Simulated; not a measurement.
A relaxed cell of Hf₃ZrSe₈ is given with its symmetry left out. The cell was found from a structure generator's guess, not taken from experiment.

All numbers below come from an electronic-structure code, DFT PBE, scalar-relativistic, plane waves, PAW. Cutoff 420 eV, Γ-centred mesh, Gaussian smearing, no spin polarisation.

```
Zr Hf Se
1.0
     7.00803   -3.77931    0.00000
     7.00803    3.77931    0.00000
    -0.00573    0.00000    6.54529
Zr Hf Se
1 3 8
Direct
  0.00000 0.00000 0.00000
  0.50000 0.50000 0.00000
  0.25014 0.74986 0.50000
  0.74986 0.25014 0.50000
  0.88735 0.88735 0.33557
  0.38766 0.38766 0.33283
  0.13898 0.63573 0.83206
  0.63573 0.13898 0.83206
  0.86102 0.36427 0.16794
  0.36427 0.86102 0.16794
  0.11265 0.11265 0.66443
  0.61234 0.61234 0.66717
```

Energies over the elements count from the elements' standard structures at the same level, with no fitted energy shifts.

Problem. Find its symmetry and describe it.

Solution. C2/m (No. 12), with Zr and Hf ordered on cadmium iodide sites. Conventional cell: a = 14.016 Å, b = 7.559 Å, c = 6.545 Å, β = 90.1°. Around Zr lie 6 Se at 2.70–2.71 Å and 6 Hf at 3.78 Å; Hf on a site of symmetry 2/m is surrounded by 6 Se at 2.69 Å, 4 Hf at 3.78 Å and 2 Zr at 3.78 Å; Hf on a site of symmetry 2 has 6 Se at 2.69 Å, 4 Hf at 3.78 Å and 2 Zr at 3.78 Å; Se on a site of symmetry m is surrounded by 2 Hf at 2.69 Å and 1 Zr at 2.71 Å; 2 more sites not described.

Problem. What is its formation energy per atom?

Solution. −1.346 eV/atom. A negative formation energy is needed for stability but isn't enough: competing phases decide.

Problem. Is it a metal?

Solution. No, the gap on the 6×6×6 mesh is 0.50 eV.

The last run used a 6×6×6 mesh for its 12-atom cell and Gaussian smearing of 0.02 eV. Weakly bound directions are ill-defined at this level, which has no dispersion term. Spin–orbit coupling, which can matter for Hf, is left out. Kohn–Sham gaps at this level usually fall short of measured ones. The reference form of Se is held partly by dispersion forces, which this level lacks. A later test with randomly moved atoms ended 1 meV/atom lower on a coarse mesh, in P1 at a loose tolerance, which is no clear verdict on its stability.

Wall-clock times with 12 atoms in the input, where recorded: PBE single point, 32 s; PBE cell relaxation (2 runs), 4.6 to 12 min each. They ran on 4 threads of Intel Xeon at 2.5 GHz (Skylake/Cascade Lake). Launch command: `dft run input.yaml --threads 4 --pin off --max-ram 8192MiB --backend cpu --events-out ev --progress --plain --runs-dir out`. Each time covers all that its run computed. The hosts were shared with other jobs. The program was a development build.
